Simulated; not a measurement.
A trial cell of VMoN2, before relaxation:

```xyz
4
Lattice="2.9952 0.0000 0.0000 -1.4976 2.5939 0.0000 0.0000 0.0000 5.7921" Properties=species:S:1:pos:R:3 pbc="T T T"
V     0.0000    0.0000    0.0000
Mo    0.0000    0.0000    2.8960
N     0.0000    1.7293    4.3151
N     0.0000    1.7293    1.4770
```

Level of theory: DFT PBE, scalar-relativistic, plane waves, PAW. Cutoff 420 eV, Gaussian smearing, Γ-centred meshes. Cell and atoms relax first on a coarse mesh, the cell is then made exact in the group found at 0.06 to 0.08 Å, and last on a converged mesh; the steps can't lower the symmetry of their start. Collinear spin, starting moments V 2.0; Mo 1.0 μB; the moments died out early, so the last step has no spin.

A guess keeps its type if space group and coordination stay and the shape of the cell changes little (axis ratios within about 15 %, angles within 6°); the volume may change.

Question: Does it keep its structure type, or change into something else?

Answer: It keeps its type. The symmetry stays P-6m2 (No. 187). The volume per atom shrinks by 16.3 %, from 11.3 to 9.4 Å³. The shortest distance goes from 2.24 Å (Mo–N) to 2.10 Å (V–N). The ratio c/a of the conventional cell changes by a factor of 1.00. Counting neighbours within 15 % of an atom's shortest distance, the start has Mo 6, N 6, V 6 and the end Mo 6, N 6, V 6.

The zero of energy is the elements' standard structures at the same level (N₂ as a molecule); no fitted shifts are applied.

Question: At what energy does it end?

Answer: −0.75 eV/atom. Whether it is stable depends on the other phases of the system, which aren't compared here.

The last run used a 12×12×8 mesh (in the run's order of axes) for its 4-atom cell and Gaussian smearing of 0.10 eV. Trial moments died out on the coarse mesh, so the last step has no spin; another magnetic start might hold. A later test with randomly moved atoms came back to the same energy, though modes that don't fit the test's cell weren't probed.

Time and hardware: of two of the runs behind this (PBE cell relaxation; inputs of 4 atoms), the shorter took 24 s of wall time and the longer 42 s, on one thread of Intel Xeon Platinum 8488C (Sapphire Rapids). Launch command: `dft run input.yaml --threads 1 --pin off --max-ram 2560MiB --backend cpu --events-out ev --progress --plain --runs-dir out`. The hosts were shared with other jobs. The program was a development build.
